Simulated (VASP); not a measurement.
## From VASP inputs to the unnamed code: ZrO2 (strained fluorite)

INCAR

```
ALGO = Normal
PREC = Accurate
ISIF = 2
LCHARG = .TRUE.
LREAL = .FALSE.
EDIFF = 1E-7
LWAVE = .FALSE.
NBANDS = 19
NSW = 0
IBRION = -1
NELM = 120
ENCUT = 520
LASPH = .TRUE.
SIGMA = 0.01
ISMEAR = 0
LELF = .TRUE.
METAGGA = R2SCAN
```

KPOINTS

```
KPOINTS created by Atomic Simulation Environment
0
Gamma
8 8 8
0 0 0
```

KPOINTS_OPT

```
special points
6
Reciprocal
0.0000000000 0.0000000000 0.0000000000 1
0.5000000000 0.0000000000 0.5000000000 1
0.6250000000 0.2500000000 0.6250000000 1
0.3750000000 0.3750000000 0.7500000000 1
0.5000000000 0.5000000000 0.5000000000 1
0.5000000000 0.2500000000 0.7500000000 1
```

POSCAR

```
Zr O
 1.0000000000000000
     0.0000000000000000    2.5447135874000000    2.5447135874000000
     2.6719492667000000    0.0000000000000000    2.5447135874000000
     2.6719492667000000    2.5447135874000000    0.0000000000000000
 Zr  O
   1   2
Cartesian
  0.0000000000000000  0.0000000000000000  0.0000000000000000
  1.3359746333500000  1.2723567937000000  1.2723567937000000
  4.0079239000499998  3.8170703810999997  3.8170703810999997
```

VASP ran with the recommended PBE PAW datasets (24 valence electrons in the cell).

Translate these files to an unnamed-code input.



```yaml
crystal:
  lattice:
    - [0.0, 2.5447135874, 2.5447135874]
    - [2.6719492667, 0.0, 2.5447135874]
    - [2.6719492667, 2.5447135874, 0.0]
  atoms:
    - { symbol: Zr, position: [0.0, 0.0, 0.0] }
    - { symbol: O, position: [0.25, 0.25, 0.25] }
    - { symbol: O, position: [0.75, 0.75, 0.75] }
kpoints:
  mp_grid: { grid: [8, 8, 8] }
  band_path:
    path:
      - [0.0, 0.0, 0.0]
      - [0.5, 0.0, 0.5]
      - [0.625, 0.25, 0.625]
      - [0.375, 0.375, 0.75]
      - [0.5, 0.5, 0.5]
      - [0.5, 0.25, 0.75]
    npoints: 1
hamiltonian:
  xc: r2scan
scf:
  occupations: { method: fixed }
  n_extra_bands: 4
output:
  forces: true
  stress: true
  eigenvalues: true
```

Other inputs would serve too.

```csv
,VASP,unnamed code
gap between bands v and c,3.26 eV,3.27 eV
least direct gap,3.77 eV,3.78 eV
pressure,-11.0 GPa,-11.2 GPa
```

The two codes use different PAW datasets and cutoffs. VASP's cell holds 24 valence electrons and the unnamed code's 24. The unnamed code's stress includes a Pulay correction; VASP's doesn't.

Cost: the r2SCAN single point behind this (3 atoms in its input) needed 3.7 min on one MPI rank of Intel Xeon Platinum 8488C. Command: `mpirun -np 1 vasp_std`. The host was shared with other jobs.
